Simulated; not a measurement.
WCl4, before and after

The guess for WCl4 was made by a generator: random cell by space group and Wyckoff sites (P31m, No. 157). The dimensions are guesses.

start.xyz

```xyz
5
Lattice="4.1160 0.0000 0.0000 -2.0580 3.5646 0.0000 0.0000 0.0000 9.0972" Properties=species:S:1:pos:R:3 pbc="T T T"
W     0.0000    0.0000    3.2740
Cl    2.0347    0.0000    3.1216
Cl   -1.0174    1.7621    3.1216
Cl    1.0406    1.8024    3.1216
Cl    0.0000    0.0000    5.6423
```

The calculation used an electronic-structure code, DFT PBE, scalar-relativistic, plane waves, PAW. Cutoff 420 eV, Gaussian smearing, Γ-centred meshes. Cell and atoms relax first on a coarse mesh and then on a finer one. In between, the cell is made exact in the group found at 0.06 Å. In metals the finer mesh still leaves noise of several meV/atom or more. The steps can't lower the symmetry of their start. No spin polarisation.

end.xyz

```xyz
5
Lattice="6.8852 0.0000 0.0000 -3.4426 5.9627 0.0000 0.0000 0.0000 6.6576" Properties=species:S:1:pos:R:3 pbc="T T T"
W     0.0000    0.0000    2.6845
Cl    2.1063    0.0000    1.9228
Cl   -1.0532    1.8241    1.9228
Cl    2.3894    4.1386    1.9228
Cl    0.0000    0.0000    4.9259
```

The symmetry stays P31m (No. 157). The volume per atom grows by 104.8 %, from 26.7 to 54.7 Å³. The shortest distance goes from 2.04 Å (W–Cl) to 2.24 Å (W–Cl). The ratio c/a of the conventional cell changes by a factor of 0.44. The energy falls by about 4.8 eV/atom (the start's value is from the coarse mesh). The end is written in a standard setting, so origin, axes and order of atoms can differ from the start's.

* Volume per atom: 54.7 Å³
* Density: 2.0 g/cm³
* Energy over the elements: −0.59 eV/atom
* Gap on the 6×6×6 mesh of the 5-atom cell: 0 eV (a metal)

The zero of energy is the elements' standard structures at the same level (Cl₂ as a molecule); no fitted shifts are applied. A negative formation energy is needed for stability but isn't enough: competing phases decide.

The last run used Gaussian smearing of 0.10 eV. Weakly bound directions are ill-defined at this level, which has no dispersion term. These runs have no spin–orbit coupling, which can matter for W. The cell is a metal run without spin; a magnetic state may lie lower. Symmetry constrained the relaxation, so the result can be a saddle point. In all, the 5 runs took 4.5 min on 1 thread of Intel(R) Xeon(R) 6975P-C (Granite Rapids), with other jobs on the host.
